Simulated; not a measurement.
Li2O (Fm-3m) at 3 levels of theory

One geometry, relaxed with PBE; plane waves with PAW potentials, scalar-relativistic. No spin polarisation. Gaps are the least over mesh and band path; pressure is positive in compression, and isn't given for hybrids.

```
Li O
1.0
     0.00000    2.31301    2.31301
     2.31301    0.00000    2.31301
     2.31301    2.31301    0.00000
Li O
2 1
Direct
  0.75000 0.75000 0.75000
  0.25000 0.25000 0.25000
  0.00000 0.00000 0.00000
```

```tsv
level	cutoff (eV)	k mesh	gap (eV)	pressure (GPa)
PBE	420	8×8×8	4.98	0.0
```

Q: What comes out on the same cell with PBEsol, HSE06?

A:
| level | cutoff (eV) | k mesh | gap (eV) | pressure (GPa) |
| --- | --- | --- | --- | --- |
| PBEsol | 420 | 8×8×8 | 4.83 | -2.4 |
| HSE06 | 420 | 6×6×6 | 6.57 | - |

The cell was reached from a generator's guess, though it ends in a space group that the part of the Crystallography Open Database at hand lists for this formula.

Timing: 5 of the runs behind this (inputs of 3 atoms) took 2.3 to 86 s of wall time each (median 15 s), on one thread of Arm Neoverse V2. The hosts were shared with other jobs. The program was a development build.
